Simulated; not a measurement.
Energy ranking of Ta2F structures

Method: DFT PBE, scalar-relativistic, plane waves, PAW. All cells share a 420 eV cutoff and Γ-centred k meshes spaced at most about 0.3 Å⁻¹ (about 0.25 or finer for metals, 2π included). No spin polarisation.

The zero of energy is the elements' standard structures at the same level (F₂ as a molecule); no fitted shifts are applied.

These are static total energies at zero pressure. Only the structures computed here compete, so a lower one can exist. These runs have no spin–orbit coupling, which can matter for Ta. In C2/m, P-3m1 at 15.3 Å³/atom, R-3m, P-3m1 at 17.1 Å³/atom, Cmmm and others an odd number of electrons in the primitive cell allows no gap without spin; a larger cell or a magnetic state could open one. A magnetic state wasn't ruled out in cells without spin, among them C2/m, P-3m1 at 15.3 Å³/atom, R-3m, P-3m1 at 17.1 Å³/atom, Cmmm and others.

Invented guesses were relaxed alike, and ends that match in structure were merged. ΔE counts from the first row. Coordination counts F atoms around Ta (those within 1.25 times the shortest such distance or 1.15 times the sum of covalent radii; the shortest distance is added where it is long for a bond). The ends were matched against large subsets of the Crystallography Open Database and the Materials Project, so a missing match doesn't prove that a structure is unreported.

```
#                          reached from                   type and space group  atoms  Å³/atom     coordination  ΔE (meV/atom)  gap on mesh (eV)  in databases
1  TeSe2 type (C2), changed on relaxing                          C2/m (No. 12)      3     16.6             Ta 2              0              0.00      no match
2  close-packed metal layers stacked AB                        P-3m1 (No. 164)      3     15.3             Ta 3             76              0.00      no match
3                      Ho2C type (R-3m)  anti-cadmium chloride, R-3m (No. 166)      3     16.3             Ta 3            118              0.00      no match
4                    FeBr2 type (P-3m1)   anti-cadmium iodide, P-3m1 (No. 164)      3     17.1  Ta 3 from 2.7 Å            223              0.00      no match
5                           random cell                          Cmmm (No. 65)      3     17.1             Ta 1            242              0.00      no match
6                           random cell                       P4/mmm (No. 123)      3     17.7             Ta 1            354              0.00      no match
7                  SiO2 type (P4_2/mnm)        anti-rutile, P4_2/mnm (No. 136)      6     15.6             Ta 3            709              0.00      no match
8                    TbB2 type (P6/mmm)                       P6/mmm (No. 191)      3     17.5  Ta 6 from 3.1 Å           1096              0.00      no match
```

The lowest: Space group C2/m (No. 12), monoclinic, a = 6.039 Å, b = 2.792 Å, c = 6.134 Å, β = 105.3°. Ta has 2 F at 2.40 Å, 1 Ta at 2.61 Å, 4 Ta at 2.79–2.80 Å and 4 Ta at 3.33 Å; around F lie 4 Ta at 2.40 Å and 2 F at 2.79 Å. Its energy over the elements is −0.56 eV/atom. It lies below the elements, which doesn't yet make it stable against other compounds or structures. An observed structure of this formula, if there is one, may be missing.

Space group C2/m (No. 12). a = 6.039 Å, b = 2.792 Å, c = 6.134 Å, α = 90.00°, β = 105.32°, γ = 90.00°
```json
{"atom": "Ta", "site": "4i", "symmetry": "m", "x": "0.5918", "y": "0.0000", "z": "0.8296"}
{"atom": "F", "site": "2c", "symmetry": "2/m", "x": "0.0000", "y": "0.0000", "z": "0.5000"}
```

The second: Space group P-3m1 (No. 164), trigonal, a = 2.848 Å, c = 6.516 Å. Ta has 3 F at 2.58 Å, 6 Ta at 2.85 Å and 3 Ta at 3.02 Å; F is surrounded by 6 Ta at 2.58 Å and 6 F at 2.85 Å. Counting F atoms around Ta, the first has Ta 2 and the second has Ta 3. Cells relaxed within their symmetry can be saddle points.

```
CELL_PARAMETERS angstrom
2.84815 0.00000 0.00000
-1.42408 2.46657 0.00000
0.00000 0.00000 6.51628
ATOMIC_POSITIONS crystal
Ta 0.33333 0.66667 0.69449
Ta 0.66667 0.33333 0.30551
F 0.00000 0.00000 0.00000
```

Some candidate types were left out of the draw beforehand, so a known form may be missing.
